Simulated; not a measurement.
Computed with an electronic-structure code, DFT PBE, scalar-relativistic, plane waves, PAW. Settings: cutoff 420 eV, Γ-centred meshes spaced at most about 0.3 Å⁻¹, and about 0.25 Å⁻¹ or finer for metals (2π included), Gaussian smearing. No spin polarisation.

All energies are static (0 K, no zero-point motion).

Problem. Which of these relaxed structures of ScS4 is the lowest in energy?
A.

```xyz
10
Lattice="4.8784 0.0000 0.0000 0.0000 7.0100 0.0000 0.0000 0.0000 7.5210" Properties=species:S:1:pos:R:3 pbc="T T T"
Sc    2.4392    0.0000    7.4982
Sc    0.0000    3.5050    0.0228
S     1.0240    5.2858    5.8937
S     3.8544    1.7242    5.8937
S     3.4632    5.2292    1.6273
S     1.4152    1.7808    1.6273
S     1.4152    5.2292    1.6273
S     3.4632    1.7808    1.6273
S     3.8544    5.2858    5.8937
S     1.0240    1.7242    5.8937
```

B.

```xyz
10
Lattice="5.4374 0.0000 0.0000 0.0000 5.4374 0.0000 0.0000 0.0000 6.9027" Properties=species:S:1:pos:R:3 pbc="T T T"
Sc    0.0000    0.0000    1.7257
Sc    0.0000    0.0000    5.1770
S     0.7126    1.9612    0.0000
S     3.4762    0.7126    0.0000
S     4.7248    3.4762    0.0000
S     1.9612    4.7248    0.0000
S     4.7248    1.9612    3.4513
S     1.9612    0.7126    3.4513
S     0.7126    3.4762    3.4513
S     3.4762    4.7248    3.4513
```

C.

```xyz
5
Lattice="3.4250 -1.7177 0.0000 3.4250 1.7177 0.0000 -0.5224 0.0000 8.8158" Properties=species:S:1:pos:R:3 pbc="T T T"
Sc    0.0000    0.0000    0.0000
S     1.6799    0.0000    7.3855
S     4.8008    0.0000    5.0932
S     1.5267    0.0000    3.7227
S     4.6476    0.0000    1.4304
```

Solution. B. The next of these, A, lies 67 meV/atom higher. Forms: B P4/mcc; A Pmmn; C C2/m. Counting S atoms around Sc (those within 1.25 times the shortest such distance or 1.15 times the sum of covalent radii): B has Sc 8; A has Sc 8; C has Sc 6. B holds S–S pairs (shortest 2.08 Å); A holds S–S pairs (shortest 2.05 Å); C holds S–S chains (shortest 2.20 Å). All come from invented guesses. The lowest form computed isn't among them: it has space group P4/nbm (No. 125), 22.2 Å³/atom and lies 8 meV/atom below the best shown.

No dispersion correction is applied, so the spacing and binding between layers, chains or molecules are poorly described (Pmmn, C2/m), and this can change margins and order among such cells. In C2/m an odd number of electrons in the primitive cell allows no gap without spin; a larger cell or a magnetic state could open one. A magnetic state wasn't ruled out in cells without spin, among them C2/m. Cells relaxed within their symmetry can be saddle points. Some types were kept out of the candidates beforehand, so the set may lack a known form.
